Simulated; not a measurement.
A generator proposed this cell of Sc2Al3N5.

```
Sc Al N
1.0
    -1.68448    1.68448   11.91108
     1.68448   -1.68448   11.91108
     1.68448    1.68448  -11.91108
Sc Al N
2 3 5
Direct
  0.30000 0.30000 0.00000
  0.70000 0.70000 0.00000
  0.90000 0.90000 0.00000
  0.10000 0.10000 0.00000
  0.50000 0.50000 0.00000
  0.80000 0.80000 0.00000
  0.20000 0.20000 0.00000
  0.60000 0.60000 0.00000
  0.00000 0.00000 0.00000
  0.40000 0.40000 0.00000
```

Method: DFT PBE, scalar-relativistic, plane waves, PAW. Cutoff 420 eV; k points 8×8×8 on the computed 10-atom cell (Γ-centred); Gaussian smearing, width 0.10 eV; no spin polarisation.

Energies over the elements count from the elements' standard structures at the same level (N₂ as a molecule), with no fitted energy shifts.

**Question.** Estimate its pressure, forces and energy as it stands.

**Answer.** The pressure is -35.7 GPa (the mean over three directions, positive in compression), the largest force is 0.68 eV/Å, and the energy is −0.78 eV/atom against the elements. The shortest distance is 2.38 Å.

**Question.** How much does it gain on relaxing, and where does it end?

**Answer.** Relaxing gains about 0.60 eV/atom in 13 ionic steps and ends at −1.381 eV/atom on the finer mesh. The symmetry stays I4/mmm (No. 139). The volume per atom shrinks by 27.4 %, from 13.5 to 9.8 Å³. The shortest distance goes from 2.38 Å (Al–N and Sc–N) to 1.94 Å (Al–N). Conventional cell: a = 3.057 Å, c = 21.016 Å. Around Sc lie 5 N at 2.15–2.16 Å, 1 N at 2.35 Å, 4 Al at 3.03 Å and 8 Sc at 3.06–3.18 Å; Al on a site of symmetry 4mm is surrounded by 1 N at 1.97 Å, 5 N at 2.10–2.16 Å, 8 Al at 2.92–3.06 Å and 4 Sc at 3.03 Å; around N on a site of symmetry 4mm lie 1 Al at 2.10 Å, 4 Sc at 2.16 Å and 1 Sc at 2.35 Å; 3 more sites not described.

The last run used a 16×16×16 mesh for its 10-atom cell and Gaussian smearing of 0.01 eV. The relaxation can't lower the symmetry of the start. A structure relaxed within its symmetry needn't be a true minimum.

Wall time of the runs with 10 atoms in the input, where recorded: PBE single point, 9.7 s; PBE cell relaxation (2 runs), 90 s to 1.9 min each. They ran on 4 threads of Intel Xeon at 2.5 GHz (Skylake/Cascade Lake). Launch command: `dft run input.yaml --threads 4 --pin off --max-ram 8192MiB --backend cpu --events-out ev --progress --plain --runs-dir out`. Each time covers all that its run computed. The hosts were shared with other jobs. The program was a development build.
